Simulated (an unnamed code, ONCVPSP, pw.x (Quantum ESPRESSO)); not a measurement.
**phosphorus: does the ONCV potential hold in the solid?**

P, optimised norm-conserving Vanderbilt (ONCV), made with ONCVPSP 4.0.1 (PBEsol, scalar-relativistic). Core [Ne], reference 3s2 3p3. Waves: 3s: rc 1.30 bohr, ncon 3, nbas 8, qcut 5 1/bohr, local; 3p: rc 1.65 bohr, ncon 4, nbas 7, qcut 4.1 1/bohr, 2 projectors, debl 0.4 Ha; d scattering state at 0.46 Ha: rc 1.35 bohr, ncon 4, nbas 9, qcut 6.6 1/bohr, 2 projectors, debl 1.8 Ha. Local part: the s channel. Core correction: Teter function, fcfact 4.25, rcfact 1.25.

Atomic tests: cutoffs needed: 10 Ha and 18 Ha (the cutoffs (Ha) at which the residual kinetic energy of the hardest occupied pseudo-wave falls to 1 and 0.1 mHa per electron) The cutoffs count occupied waves only; projector 2 of the d channel, the hardest unoccupied one, needs 32 Ha at the loose tolerance.; ghost test: no bound ghost flagged; GHOST(+) flags only above 600 eV; largest excitation error: +45 meV (all-electron minus pseudo) for 3s2 3p0, out of 4 test configurations.

Crystal test: diamond P in pw.x 7.5, no spin, 9³ k-points, Fermi–Dirac smearing 0.01 Ry, cutoffs 50/200 Ry. The reference is all-electron LAPW (unnamed code) with the same functional, mesh and smearing; V0 and B0 come from Birch–Murnaghan fits to the pressures at five volumes. Errors are pseudo minus all-electron; Δ is the rms difference of the E(V) curves that follow from these fits, minima aligned, over ±6 % about the mean V0. Mesh and smearing are coarse, so the numbers serve the comparison and aren't converged zero-temperature values; the lattice is a test structure that the element need not adopt.

All-electron: a0 = 5.380 Å (V0 = 19.47 Å³/atom), B0 = 47.6 GPa.

Q: How far does the potential miss the all-electron equation of state?

A: mean pressure error (GPa): +0.15; a0 (Å): 5.386; a0 error (%): +0.10; B0 error (%): +0.9; Δ (meV/atom): 0.6.

```
V (Å³/atom)  P all-electron (GPa)  P pseudo (GPa)
     18.573                  2.39            2.58
     19.061                  1.03            1.20
     19.550                 -0.20           -0.05
     20.039                 -1.32           -1.19
     20.527                 -2.35           -2.24
```

Q: At the middle volume, how do free energy and pressure move when the wave cutoff is lowered (ecutrho kept at four times it)?

A:

| cutoff (Ry) | shift of F (meV/atom) | shift of P (GPa) |
| --- | --- | --- |
| 22 | +70.3 | -1.37 |
| 30 | +18.5 | +0.03 |
| 40 | +4.6 | -0.13 |

The 8 pw.x runs together took about 36 s on one core of a shared server CPU.
